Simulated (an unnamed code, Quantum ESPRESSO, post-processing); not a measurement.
# honeycomb GaN, layer by layer, part 3 of 7

What does each added layer of honeycomb GaN bring in screening, and what does it do to the gap?

Quantum ESPRESSO 7.5; plane-wave DFT, PBE, PseudoDojo norm-conserving pseudopotentials; geometry by the unnamed code with PAW datasets.

So far. Step 3 (Self-consistent run, 1 layer: no field): The run needed 11 iterations to bring the estimated error under 1e-09 Ry. Step 6 (Electrostatic potential, 1 layer): The slope in the vacuum is 0.100 eV/Å for an applied 0.10 V/Å, as it should be.

**7. Band structure, 1 layer: no field**

The density is frozen and the levels are solved along a path.

n1.f0.bands.in reads:

```
&control
  prefix = 'n1.f0.bands'
  outdir = './out'
  pseudo_dir = './pseudo'
  calculation = 'bands'
  tefield = .true.
  dipfield = .true.
/
&system
  ibrav = 0
  nat = 2
  ntyp = 2
  ecutwfc = 72
  ecutrho = 288
  occupations = 'smearing'
  smearing = 'fd'
  degauss = 0.004
  edir = 3
  emaxpos = 0.97
  eopreg = 0.04
  eamp = 0.0
  nbnd = 13
/
&electrons
  conv_thr = 1e-07
  mixing_beta = 0.4
  electron_maxstep = 120
  mixing_mode = 'local-TF'
/
ATOMIC_SPECIES
  N   14.0070  N.dojo-sr-pbe-0.4.1-standard.upf
  Ga  69.7230  Ga.dojo-sr-pbe-0.4.1-standard.upf
CELL_PARAMETERS angstrom
  3.21113844719661 0.00000000000000 0.00000000000000
  -1.60556922359831 2.78092747034118 0.00000000000000
  0.00000000000000 0.00000000000000 17.00000000000000
ATOMIC_POSITIONS crystal
  N   0.666666666667 0.333333333333 0.500000035870
  Ga  0.333333333333 0.666666666667 0.499999964130
K_POINTS crystal_b
4
  0.0000000000 0.0000000000 0.0000000000 12
  0.5000000000 0.0000000000 0.0000000000 12
  0.3333333333 0.3333333333 0.0000000000 12
  0.0000000000 0.0000000000 0.0000000000 1
```

Started as:

```
$ cp -r out/n1.f0.save out/n1.f0.bands.save
$ cp out/n1.f0.xml out/n1.f0.bands.xml
$ OMP_NUM_THREADS=1 mpirun -n 4 pw.x -nk 4 -in n1.f0.bands.in > n1.f0.bands.out
```

Log:

```text
[banner, memory and clock lines left out]
Program PWSCF v.7.5 starts

          URL

     Presently no symmetry can be used with electric field

     Atomic positions and unit cell read from directory:
     ./out/n1.f0.bands.save/

     G-vector sticks info

     bravais-lattice index     =            0
     lattice parameter (alat)  =       6.0682  a.u.
     unit-cell volume          =    1024.4581 (a.u.)^3
     number of atoms/cell      =            2
     number of atomic types    =            2
     number of electrons       =        18.00
     number of Kohn-Sham states=           13
     kinetic-energy cutoff     =      72.0000  Ry
     charge density cutoff     =     288.0000  Ry
     Exchange-correlation= PBE
                           (   1   4   3   4   0   0   0)

     celldm(1)=   6.068172  celldm(2)=   0.000000  celldm(3)=   0.000000
     celldm(4)=   0.000000  celldm(5)=   0.000000  celldm(6)=   0.000000

     crystal axes: (cart. coord. in units of alat)
               a(1) = (   1.000000   0.000000   0.000000 )
               a(2) = (  -0.500000   0.866025   0.000000 )
               a(3) = (   0.000000   0.000000   5.294073 )

     reciprocal axes: (cart. coord. in units 2 pi/alat)
               b(1) = (  1.000000  0.577350 -0.000000 )
               b(2) = (  0.000000  1.154701  0.000000 )
               b(3) = (  0.000000 -0.000000  0.188890 )

     PseudoPot. # 1 for N  read from file:
     ./pseudo/N.dojo-sr-pbe-0.4.1-standard.upf
     Pseudo is Norm-conserving + core correction, Zval =  5.0
     Generated using ONCVPSP code by D. R. Hamann
     Using radial grid of 1058 points,  4 beta functions with:
                l(1) =   0
                l(2) =   0
                l(3) =   1
                l(4) =   1

     PseudoPot. # 2 for Ga read from file:
     ./pseudo/Ga.dojo-sr-pbe-0.4.1-standard.upf
     Pseudo is Norm-conserving + core correction, Zval = 13.0
     Generated using ONCVPSP code by D. R. Hamann
     Using radial grid of 1902 points,  6 beta functions with:
                l(1) =   0
                l(2) =   0
                l(3) =   1
                l(4) =   1
                l(5) =   2
                l(6) =   2

     atomic species   valence    mass     pseudopotential
     N                 5.00    14.00700     N ( 1.00)
     Ga               13.00    69.72300     Ga( 1.00)

     No symmetry found

   Cartesian axes

     site n.     atom                  positions (alat units)
         1        N      tau(   1) = (   0.5000000   0.2886751   2.6470365  )
         2        Ga     tau(   2) = (  -0.0000000   0.5773503   2.6470361  )

     number of k points=    37  Fermi-Dirac smearing, width (Ry)=  0.0040
                       cart. coord. in units 2pi/alat
        k(    1) = (   0.0000000   0.0000000   0.0000000), wk =   0.0540541
        k(    2) = (   0.0416667   0.0240563   0.0000000), wk =   0.0540541
        k(    3) = (   0.0833333   0.0481125   0.0000000), wk =   0.0540541
        k(    4) = (   0.1250000   0.0721688   0.0000000), wk =   0.0540541
        k(    5) = (   0.1666667   0.0962250   0.0000000), wk =   0.0540541
        k(    6) = (   0.2083333   0.1202813   0.0000000), wk =   0.0540541
        k(    7) = (   0.2500000   0.1443376   0.0000000), wk =   0.0540541
        k(    8) = (   0.2916667   0.1683938   0.0000000), wk =   0.0540541
        k(    9) = (   0.3333333   0.1924501   0.0000000), wk =   0.0540541
        k(   10) = (   0.3750000   0.2165064   0.0000000), wk =   0.0540541
        k(   11) = (   0.4166667   0.2405626   0.0000000), wk =   0.0540541
        k(   12) = (   0.4583333   0.2646189   0.0000000), wk =   0.0540541
        k(   13) = (   0.5000000   0.2886751   0.0000000), wk =   0.0540541
        k(   14) = (   0.4861111   0.3127314   0.0000000), wk =   0.0540541
        k(   15) = (   0.4722222   0.3367877   0.0000000), wk =   0.0540541
        k(   16) = (   0.4583333   0.3608439   0.0000000), wk =   0.0540541
        k(   17) = (   0.4444444   0.3849002   0.0000000), wk =   0.0540541
        k(   18) = (   0.4305556   0.4089564   0.0000000), wk =   0.0540541
        k(   19) = (   0.4166667   0.4330127   0.0000000), wk =   0.0540541
        k(   20) = (   0.4027778   0.4570690   0.0000000), wk =   0.0540541
        k(   21) = (   0.3888889   0.4811252   0.0000000), wk =   0.0540541
        k(   22) = (   0.3750000   0.5051815   0.0000000), wk =   0.0540541
        k(   23) = (   0.3611111   0.5292377   0.0000000), wk =   0.0540541
        k(   24) = (   0.3472222   0.5532940   0.0000000), wk =   0.0540541
        k(   25) = (   0.3333333   0.5773503   0.0000000), wk =   0.0540541
        k(   26) = (   0.3055556   0.5292377   0.0000000), wk =   0.0540541
        k(   27) = (   0.2777778   0.4811252   0.0000000), wk =   0.0540541
        k(   28) = (   0.2500000   0.4330127   0.0000000), wk =   0.0540541
        k(   29) = (   0.2222222   0.3849002   0.0000000), wk =   0.0540541
        k(   30) = (   0.1944444   0.3367877   0.0000000), wk =   0.0540541
        k(   31) = (   0.1666667   0.2886751   0.0000000), wk =   0.0540541
        k(   32) = (   0.1388889   0.2405626   0.0000000), wk =   0.0540541
        k(   33) = (   0.1111111   0.1924501   0.0000000), wk =   0.0540541
        k(   34) = (   0.0833333   0.1443376   0.0000000), wk =   0.0540541
        k(   35) = (   0.0555556   0.0962250   0.0000000), wk =   0.0540541
        k(   36) = (   0.0277778   0.0481125   0.0000000), wk =   0.0540541
        k(   37) = (   0.0000000   0.0000000   0.0000000), wk =   0.0540541

     Dense  grid:    84677 G-vectors     FFT dimensions: (  36,  36, 180)

     The potential is recalculated from file :
     ./out/n1.f0.bands.save/charge-density

     Adding external electric field

     Computed dipole along edir(3) :
        Dipole                0.0000 Ry au,          0.0000 Debye
        Dipole field          0.0000 Ry au,

        Potential amp.       -0.0000 Ry
        Total length         30.8403 bohr

     Starting wfcs are   13 randomized atomic wfcs

     Band Structure Calculation
     Davidson diagonalization with overlap

     ethr =  5.56E-10,  avg # of iterations = 47.6

     End of band structure calculation

          k = 0.0000 0.0000 0.0000 ( 10593 PWs)   bands (ev):

   -18.2055 -16.5051 -16.5051 -16.1470 -16.1470 -15.4353  -5.5150  -3.2788
    -3.2788  -0.7655   1.8524   2.1373   3.0196

          k = 0.0417 0.0241 0.0000 ( 10581 PWs)   bands (ev):

   -18.1930 -16.5039 -16.5002 -16.1492 -16.1474 -15.4272  -5.4874  -3.4548
    -3.3149  -0.6316   1.8759   2.1796   3.0610

          k = 0.0833 0.0481 0.0000 ( 10587 PWs)   bands (ev):

   -18.1566 -16.5002 -16.4860 -16.1555 -16.1483 -15.4026  -5.4056  -3.8977
    -3.4192  -0.3123   1.9442   2.3036   3.1839

          k = 0.1250 0.0722 0.0000 ( 10536 PWs)   bands (ev):

   -18.1000 -16.4924 -16.4632 -16.1652 -16.1498 -15.3599  -5.2714  -4.4809
    -3.5798   0.0753   2.0509   2.5019   3.3826

          k = 0.1667 0.0962 0.0000 ( 10534 PWs)   bands (ev):

   -18.0294 -16.4791 -16.4333 -16.1777 -16.1516 -15.2972  -5.1308  -5.0887
    -3.7811   0.4733   2.1823   2.7635   3.6439

          k = 0.2083 0.1203 0.0000 ( 10562 PWs)   bands (ev):

   -17.9522 -16.4587 -16.3981 -16.1925 -16.1538 -15.2113  -5.8067  -4.8631
    -4.0052   0.8615   2.3140   3.0761   3.9446

          k = 0.2500 0.1443 0.0000 ( 10580 PWs)   bands (ev):

   -17.8767 -16.4310 -16.3599 -16.2079 -16.1561 -15.0993  -6.4813  -4.6025
    -4.2350   1.2313   2.4084   3.4250   4.1895

          k = 0.2917 0.1684 0.0000 ( 10578 PWs)   bands (ev):

   -17.8098 -16.3981 -16.3209 -16.2230 -16.1585 -14.9607  -7.1309  -4.4553
    -4.3180   1.5711   2.4247   3.7862   4.4433

          k = 0.3333 0.1925 0.0000 ( 10574 PWs)   bands (ev):

   -17.7557 -16.3634 -16.2841 -16.2370 -16.1606 -14.7999  -7.7316  -4.6531
    -4.0253   1.8606   2.3457   4.1283   4.7791

          k = 0.3750 0.2165 0.0000 ( 10576 PWs)   bands (ev):

   -17.7158 -16.3317 -16.2520 -16.2489 -16.1624 -14.6296  -8.2558  -4.8179
    -3.7460   2.0774   2.1948   4.4543   5.1938

          k = 0.4167 0.2406 0.0000 ( 10552 PWs)   bands (ev):

   -17.6893 -16.3065 -16.2578 -16.2270 -16.1638 -14.4725  -8.6709  -4.9413
    -3.5084   2.0231   2.2137   4.8007   5.6571

          k = 0.4583 0.2646 0.0000 ( 10582 PWs)   bands (ev):

   -17.6743 -16.2907 -16.2636 -16.2113 -16.1648 -14.3588  -8.9412  -5.0178
    -3.3458   1.8886   2.2824   5.1402   6.0920

          k = 0.5000 0.2887 0.0000 ( 10594 PWs)   bands (ev):

   -17.6695 -16.2852 -16.2655 -16.2059 -16.1651 -14.3171  -9.0356  -5.0437
    -3.2875   1.8377   2.3025   5.3069   6.2999

          k = 0.4861 0.3127 0.0000 ( 10592 PWs)   bands (ev):

   -17.6682 -16.2868 -16.2653 -16.2055 -16.1656 -14.3119  -9.0295  -5.0822
    -3.2829   1.8427   2.3460   5.3136   6.3025

          k = 0.4722 0.3368 0.0000 ( 10602 PWs)   bands (ev):

   -17.6643 -16.2911 -16.2645 -16.2048 -16.1670 -14.2967  -9.0112  -5.1939
    -3.2693   1.8573   2.4717   5.3340   6.3096

          k = 0.4583 0.3608 0.0000 ( 10592 PWs)   bands (ev):

   -17.6580 -16.2973 -16.2634 -16.2039 -16.1693 -14.2721  -8.9811  -5.3682
    -3.2473   1.8809   2.6674   5.3685   6.3182

          k = 0.4444 0.3849 0.0000 ( 10612 PWs)   bands (ev):

   -17.6499 -16.3045 -16.2619 -16.2034 -16.1725 -14.2394  -8.9395  -5.5904
    -3.2177   1.9122   2.9152   5.4181   6.3232

          k = 0.4306 0.4090 0.0000 ( 10600 PWs)   bands (ev):

   -17.6404 -16.3116 -16.2600 -16.2034 -16.1762 -14.2002  -8.8874  -5.8446
    -3.1817   1.9493   3.1944   5.4845   6.3174

          k = 0.4167 0.4330 0.0000 ( 10598 PWs)   bands (ev):

   -17.6303 -16.3178 -16.2579 -16.2040 -16.1804 -14.1566  -8.8260  -6.1150
    -3.1411   1.9900   3.4832   5.5705   6.2926

          k = 0.4028 0.4571 0.0000 ( 10554 PWs)   bands (ev):

   -17.6203 -16.3226 -16.2556 -16.2052 -16.1846 -14.1110  -8.7576  -6.3863
    -3.0979   2.0311   3.7600   5.6800   6.2433

          k = 0.3889 0.4811 0.0000 ( 10574 PWs)   bands (ev):

   -17.6111 -16.3257 -16.2534 -16.2069 -16.1889 -14.0663  -8.6860  -6.6436
    -3.0548   2.0694   4.0045   5.8162   6.1714

          k = 0.3750 0.5052 0.0000 ( 10564 PWs)   bands (ev):

   -17.6032 -16.3271 -16.2514 -16.2088 -16.1926 -14.0255  -8.6169  -6.8710
    -3.0148   2.1014   4.2010   5.9786   6.0886

          k = 0.3611 0.5292 0.0000 ( 10574 PWs)   bands (ev):

   -17.5972 -16.3271 -16.2499 -16.2107 -16.1956 -13.9920  -8.5589  -7.0512
    -2.9814   2.1244   4.3410   6.0122   6.1561

          k = 0.3472 0.5533 0.0000 ( 10588 PWs)   bands (ev):

   -17.5934 -16.3264 -16.2490 -16.2121 -16.1976 -13.9694  -8.5218  -7.1667
    -2.9585   2.1372   4.4232   5.9586   6.3166

          k = 0.3333 0.5774 0.0000 ( 10590 PWs)   bands (ev):

   -17.5921 -16.3260 -16.2486 -16.2126 -16.1982 -13.9611  -8.5102  -7.2057
    -2.9500   2.1408   4.4500   5.9395   6.3900

          k = 0.3056 0.5292 0.0000 ( 10560 PWs)   bands (ev):

   -17.5974 -16.3293 -16.2493 -16.2105 -16.1959 -13.9990  -8.5249  -7.0721
    -2.9908   2.1364   4.3440   6.0106   6.1298

          k = 0.2778 0.4811 0.0000 ( 10550 PWs)   bands (ev):

   -17.6136 -16.3410 -16.2496 -16.2074 -16.1902 -14.1172  -8.4755  -6.7534
    -3.1245   2.1529   4.0256   5.7359   6.1174

          k = 0.2500 0.4330 0.0000 ( 10576 PWs)   bands (ev):

   -17.6411 -16.3602 -16.2474 -16.2106 -16.1833 -14.3041  -8.2816  -6.3372
    -3.3513   2.2185   3.5354   5.4171   5.8763

          k = 0.2222 0.3849 0.0000 ( 10568 PWs)   bands (ev):

   -17.6814 -16.3839 -16.2413 -16.2264 -16.1760 -14.5288  -7.9330  -5.8690
    -3.6498   2.3230   2.9630   5.0212   5.3513

          k = 0.1944 0.3368 0.0000 ( 10576 PWs)   bands (ev):

   -17.7363 -16.4096 -16.2577 -16.2312 -16.1692 -14.7561  -7.4497  -5.3792
    -3.9881   2.3779   2.4224   4.4579   4.8462

          k = 0.1667 0.2887 0.0000 ( 10564 PWs)   bands (ev):

   -17.8066 -16.4349 -16.3024 -16.2177 -16.1632 -14.9586  -6.8599  -4.8941
    -4.3344   1.8123   2.4596   3.8966   4.4427

          k = 0.1389 0.2406 0.0000 ( 10558 PWs)   bands (ev):

   -17.8903 -16.4578 -16.3540 -16.2021 -16.1580 -15.1224  -6.1924  -4.6627
    -4.4394   1.2759   2.4014   3.3960   4.1501

          k = 0.1111 0.1925 0.0000 ( 10568 PWs)   bands (ev):

   -17.9810 -16.4765 -16.4045 -16.1858 -16.1540 -15.2457  -5.4769  -4.9534
    -4.0390   0.7659   2.2676   2.9685   3.8583

          k = 0.0833 0.1443 0.0000 ( 10529 PWs)   bands (ev):

   -18.0684 -16.4901 -16.4474 -16.1703 -16.1509 -15.3332  -5.1923  -4.7487
    -3.7123   0.2751   2.1102   2.6199   3.5031

          k = 0.0556 0.0962 0.0000 ( 10559 PWs)   bands (ev):

   -18.1410 -16.4989 -16.4792 -16.1580 -16.1488 -15.3913  -5.3695  -4.0604
    -3.4728  -0.1937   1.9736   2.3579   3.2382

          k = 0.0278 0.0481 0.0000 ( 10595 PWs)   bands (ev):

   -18.1888 -16.5036 -16.4986 -16.1500 -16.1475 -15.4245  -5.4783  -3.5090
    -3.3274  -0.5907   1.8836   2.1936   3.0748

          k = 0.0000 0.0000 0.0000 ( 10593 PWs)   bands (ev):

   -18.2055 -16.5051 -16.5051 -16.1470 -16.1470 -15.4353  -5.5150  -3.2788
    -3.2788  -0.7655   1.8524   2.1373   3.0196

     XML data file, pseudopotentials, collected wavefunctions

```

This step gave:

```
dipole along the normal              : 0 e·Å
valence top, on the run's zero       : -2.950 eV
conduction bottom, on the run's zero : -0.7655 eV
gap by band count                    : 2.185 eV
```

Band numbers count within the set of bands kept for display. Electronic bands along the path, in eV, zero at the highest filled level of the SCF mesh; v1 is the highest filled band, c1 the lowest empty one:

```
  point     v3     v2     v1    c1    c2    c3    c4
      Γ  -2.57  -0.33  -0.33  2.18  4.80  5.09  5.97
halfway  -3.53  -1.65  -1.29  4.18  5.36  6.37  7.14
      M  -6.09  -2.09  -0.34  4.79  5.25  8.26  9.25
halfway  -5.88  -3.17  -0.19  4.94  6.43  8.52  9.24
      K  -5.56  -4.26   0.00  5.09  7.40  8.89  9.34
halfway  -3.91  -1.94  -1.38  4.76  5.41  6.85  7.39
      Γ  -2.57  -0.33  -0.33  2.18  4.80  5.09  5.97
```

The electronic bands as a text plot (rows in eV, shown from -6.1 to 6.0 only):

```
    5.7 |+     ++               ++              ++      ++++    +
    5.2 |+++++++++++++++++++++++    +++++++++++++++++++++++++++++
    4.7 |++++       ++++   +++++++++                ++      +++++
    4.2 |         ++                                  ++
    3.7 |        +                                      ++
    3.2 |    ++++                                         ++
    2.7 |   +                                               ++
    2.2 |+++                                                  +++
    1.7 |
    1.2 |
    0.7 |
    0.2 |                              *****
   -0.3 |****            **************     ****            *****
   -0.8 |   ******      *                       ****      **
   -1.3 |    **   ******                            ******  **
   -1.8 |        ***  *****                         ********
   -2.3 |********          ******                 **    *********
   -2.8 |        *               **             **
   -3.3 |         **               **         **      **
   -3.8 |                            **     **      **
   -4.3 |           **                 *****      **
   -4.8 |             **                        **
   -5.3 |               *               ********
   -5.8 |                ***************
         Γ                   M           K                      Γ
```

Along this path the valence top lies at K and the conduction bottom at Γ.

**8. Polarisability from the dipole between 0 and 0.1 V/A, 1 layer**

This step gave:

```
change of slope in the vacuum : 0.10000 eV/Å
polarisability a cell         : 1.832 Å³
sheet polarisability 4πα/A    : 2.578 Å
```

Change of the potential energy, second field less first against z:

```
z (Å)  change of the potential energy, second field less first (eV)
  0.0                                                        -0.360
  0.5                                                        -0.670
  1.0                                                        -0.620
  1.5                                                        -0.570
  2.0                                                        -0.520
  2.5                                                        -0.470
  3.0                                                        -0.420
  3.5                                                        -0.370
  4.0                                                        -0.320
  4.5                                                        -0.271
  5.0                                                        -0.221
  5.5                                                        -0.171
  6.0                                                        -0.123
  6.5                                                       -0.0775
  7.0                                                       -0.0389
  7.5                                                       -0.0134
  8.0                                                      -0.00401
  8.5                                                             0
  9.0                                                       0.00394
  9.5                                                        0.0135
 10.0                                                        0.0394
 10.5                                                        0.0784
 11.0                                                         0.124
 11.5                                                         0.172
 12.0                                                         0.222
 12.5                                                         0.272
 13.0                                                         0.322
 13.5                                                         0.372
 14.0                                                         0.422
 14.5                                                         0.472
 15.0                                                         0.522
 15.5                                                         0.572
 16.0                                                         0.622
 16.5                                                         0.615
```

(Part 3 of 7 ends here.)

[Logs are printed without paths, hosts, clocks, repeated set-up lines and the standing remarks that a program may print on its own settings, such as how far it seeks lower states.]

[Hosts, paths, dates, database ids (printed as entryN), source tags and the programs' standing remarks are cut or masked in the printed files.]

[Maps of the electrostatic potential energy from the unnamed code leave out the sawtooth potential of an applied field or a dipole correction, so their vacuum need not be flat; planar profiles and work functions include it.]
